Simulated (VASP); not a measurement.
# YN in VASP: one cell, several levels of theory

What does VASP give for rocksalt YN, under +1.0 % equal strain in all directions, the cell held fixed? Runs: PBE, r2SCAN.

The runs shown are made with VASP 6.6.1. PAW datasets, plane waves. Calculated at 0 K for a non-magnetic cell.

### 1 Starting point

The cell comes from an earlier relaxation with r2SCAN in another program.

The symmetry is Fm-3m (No. 225, cubic); a = 4.945 Å in the conventional setting, 15.12 Å³ an atom. Y has 6 N at 2.47 Å; N has 6 Y at 2.47 Å.

As a file:

Space group Fm-3m (No. 225). a = 4.945 Å, b = 4.945 Å, c = 4.945 Å, α = 90.00°, β = 90.00°, γ = 90.00°
```
atom  site  symmetry       x       y       z
   Y    4a      m-3m  0.0000  0.0000  0.0000
   N    4b      m-3m  0.5000  0.0000  0.0000
```

### 2 PBE

The input, INCAR:

```
ENCUT = 520.000000
SIGMA = 0.020000
EDIFF = 1.00e-07
GGA = PE
PREC = Accurate
IBRION = -1
ISIF = 2
ISMEAR = -1
NBANDS = 15
NELM = 120
NSW = 0
LASPH = .TRUE.
LCHARG = .FALSE.
LWAVE = .FALSE.
LREAL = .FALSE.
```

The input, KPOINTS:

```
KPOINTS created by Atomic Simulation Environment
0
Gamma
10 10 10
0 0 0
```

The input, KPOINTS_OPT:

```
special points
7
Reciprocal
0.0000000000 0.0000000000 0.0000000000 1
0.5000000000 0.0000000000 0.5000000000 1
0.6250000000 0.2500000000 0.6250000000 1
0.3750000000 0.3750000000 0.7500000000 1
0.5000000000 0.5000000000 0.5000000000 1
0.5000000000 0.2500000000 0.7500000000 1
0.0000000000 0.5000000000 0.5000000000 1
```

The input, POSCAR:

```
Y  N
 1.0000000000000000
     0.0000000000000000    2.4725286241000002    2.4725286241000002
     2.4725286241000002    0.0000000000000000    2.4725286241000002
     2.4725286241000002    2.4725286241000002    0.0000000000000000
 Y   N
   1   1
Cartesian
  0.0000000000000000  0.0000000000000000  0.0000000000000000
  2.4725286241000002  2.4725286241000002  2.4725286241000002
```

Potentials: the recommended PBE PAW datasets, 16 valence electrons in the neutral cell.

The run is started by

```console
$ mpirun -np 1 vasp_std
```

### 3 Single point with r2SCAN

The input, INCAR:

```
ENCUT = 520.000000
SIGMA = 0.010000
EDIFF = 1.00e-07
ALGO = Normal
METAGGA = R2SCAN
PREC = Accurate
IBRION = -1
ISIF = 2
ISMEAR = 0
NBANDS = 15
NELM = 120
NSW = 0
LASPH = .TRUE.
LCHARG = .FALSE.
LWAVE = .FALSE.
LREAL = .FALSE.
```

KPOINTS is that of step 2.

KPOINTS_OPT is that of step 2.

POSCAR is that of step 2.

**Question.** What will these runs give? Wanted: for each run, gap; pressure.

As calculated:

| level | gap (eV) | pressure (GPa) |
| --- | --- | --- |
| PBE | 0.25 | -3.75 |
| r2SCAN | 0.64 | -4.76 |

The gap runs from 0.25 eV (PBE) to 0.64 eV (r2SCAN). The pressure is highest with PBE (-3.7 GPa) and lowest with r2SCAN (-4.8 GPa), which orders the cells that they would relax to.

Wall time of the runs with 2 atoms in the input: PBE single point, 33 s; r2SCAN single point, 1.7 min. They ran on one MPI rank of Intel Xeon Platinum 8488C. This isn't a like-for-like benchmark. The hosts were shared, so the times are rough.
